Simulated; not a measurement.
Method: DFT PBE, scalar-relativistic, plane waves, PAW. All cells share a 420 eV cutoff and Γ-centred k meshes spaced at most about 0.3 Å⁻¹ (about 0.25 or finer for metals, 2π included). No spin polarisation.

These are static total energies at zero pressure.

Two forms of HfTi2Si2 were relaxed alike.

A.

```
CELL_PARAMETERS angstrom
5.11559 0.00000 0.00000
0.00000 5.11559 0.00000
0.00000 0.00000 5.06438
ATOMIC_POSITIONS crystal
Hf 0.00000 0.00000 0.00000
Ti 0.00000 0.50000 0.00000
Ti 0.50000 0.00000 0.00000
Si 0.50000 0.50000 0.00000
Si 0.00000 0.00000 0.50000
```

B.

```
CELL_PARAMETERS angstrom
3.92464 0.00000 0.00000
-1.96232 3.39884 0.00000
0.00000 0.00000 6.86304
ATOMIC_POSITIONS crystal
Hf 0.00000 0.00000 0.00000
Ti 0.66667 0.33333 0.36920
Ti 0.33333 0.66667 0.63080
Si 0.33333 0.66667 0.21866
Si 0.66667 0.33333 0.78134
```

Task: Which form is favoured at zero pressure, and by what margin per atom?

Result: B is lower, by 1.34 eV/atom. A has space group P4/mmm (No. 123), 26.5 Å³/atom and no gap on its mesh; B has space group P-3m1 (No. 164), 18.3 Å³/atom and no gap. Counting Si atoms around Hf and Ti (those within 1.25 times the shortest such distance or 1.15 times the sum of covalent radii, 1.27 where that leaves under three; a plus sign parts nearer from farther groups), A has Hf 2+4, Ti 2 and B has Hf 6, Ti 3+1. The denser one is the lower, and pressure would at first widen the difference. Both come from invented guesses.

These runs have no spin–orbit coupling, which can matter for Hf. Cells relaxed within their symmetry can be saddle points.
